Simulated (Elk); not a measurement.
## A metal with nuclear charge 56.77 (Ba–La)

Fractional nuclear charges stand for the mean of neighbouring elements (the virtual-crystal approximation); no such atom exists.

Elk 11.2.3 (with local patches), all-electron APW+lo, PBEsol, scalar-relativistic bands, R·Kmax = 7.5, lmax = 8, energies extrapolated to zero smearing, Fermi–Dirac smearing of 0.082 eV, spheres of 2.60 bohr, meshes bcc 13×13×13, fcc 12×12×12, hcp 12×12×6; all structures at 40.73 Å³/atom, hcp at c/a = 1.62. For eight real non-magnetic metals such differences agreed with a second LAPW code within 2 meV/atom on the same meshes, but the meshes themselves leave up to 10 meV/atom. N(EF) comes from the interpolated density of states. The volume was set, not relaxed.

(1) Which structure is lowest at this volume?

Results:

(1) fcc, 18 meV/atom below hcp:

| structure | E − E(bcc, no spin) (meV/atom) | N(EF), interpolated DOS (states/eV/atom) |
| --- | --- | --- |
| bcc | 0.0 | 2.31 |
| fcc | -100.6 | 1.65 |
| hcp | -82.3 | 1.91 |

Run times: 3 timed runs behind this needed 20 to 58 s of wall time each, on one thread of Arm Neoverse N1. Launch command: `OMP_NUM_THREADS=1 elk`. The hosts were shared, so the times are rough.
